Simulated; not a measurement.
The calculation used DFT PBE, scalar-relativistic, plane waves, PAW. All cells share a 420 eV cutoff and Γ-centred k meshes spaced at most about 0.3 Å⁻¹ (about 0.25 or finer for metals, 2π included). No spin polarisation.

All energies are static (0 K, no zero-point motion).

Two relaxed structures of TiSi4Ni3:

A.

```yaml
crystal:
  lattice:
    - [3.20577, 1.85085, 2.82578]
    - [-3.20577, 1.85085, 2.82578]
    - [0.00000, -3.70170, 2.82578]
  atoms:
    - { symbol: Ti, position: [0.36150, 0.36150, 0.36150] }
    - { symbol: Si, position: [0.33209, 0.85798, 0.15254] }
    - { symbol: Si, position: [0.15254, 0.33209, 0.85798] }
    - { symbol: Si, position: [0.85798, 0.15254, 0.33209] }
    - { symbol: Si, position: [0.65875, 0.65875, 0.65875] }
    - { symbol: Ni, position: [0.64977, 0.12903, 0.85833] }
    - { symbol: Ni, position: [0.85833, 0.64977, 0.12903] }
    - { symbol: Ni, position: [0.12903, 0.85833, 0.64977] }
```

B.

```yaml
crystal:
  lattice:
    - [3.72693, 0.00000, 0.00000]
    - [0.00000, 5.80855, 0.00000]
    - [0.00000, 0.00000, 4.75501]
  atoms:
    - { symbol: Ti, position: [0.00000, 0.50000, 0.02773] }
    - { symbol: Si, position: [0.00000, 0.73858, 0.54845] }
    - { symbol: Si, position: [0.00000, 0.26142, 0.54845] }
    - { symbol: Si, position: [0.50000, 0.20651, 0.13920] }
    - { symbol: Si, position: [0.50000, 0.79349, 0.13920] }
    - { symbol: Ni, position: [0.50000, 0.50000, 0.50121] }
    - { symbol: Ni, position: [0.50000, 0.00000, 0.57164] }
    - { symbol: Ni, position: [0.00000, 0.00000, 0.93010] }
```

Question: Which is lower in energy, and by how much?

Answer: They are level within the accuracy (3 meV/atom apart, with A the lower in these runs). A has space group R3 (No. 146), 12.6 Å³/atom and no gap on its mesh; B has space group Pmm2 (No. 25), 12.9 Å³/atom and no gap. Counting Si atoms around Ni and Ti (those within 1.25 times the shortest such distance or 1.15 times the sum of covalent radii, 1.27 where that leaves under three; a plus sign parts nearer from farther groups; a slash parts the counts of unlike sites), A has Ti 7, Ni 7 and B has Ti 8, Ni 6/6+2. B holds Si–Si pairs (shortest 2.40 Å); in A the shortest Si–Si distance is 2.66 Å, near bonding range too. Both come from invented guesses. Shaken at random and relaxed again, B came back. The lowest form computed isn't among them: it has space group Pm (No. 6), 12.8 Å³/atom and lies 15 meV/atom below the best shown.

For metals, differences of a few meV/atom aren't resolved. Cells without such a test can be saddle points. Some candidate types were left out of the draw beforehand, so a known form may be missing.
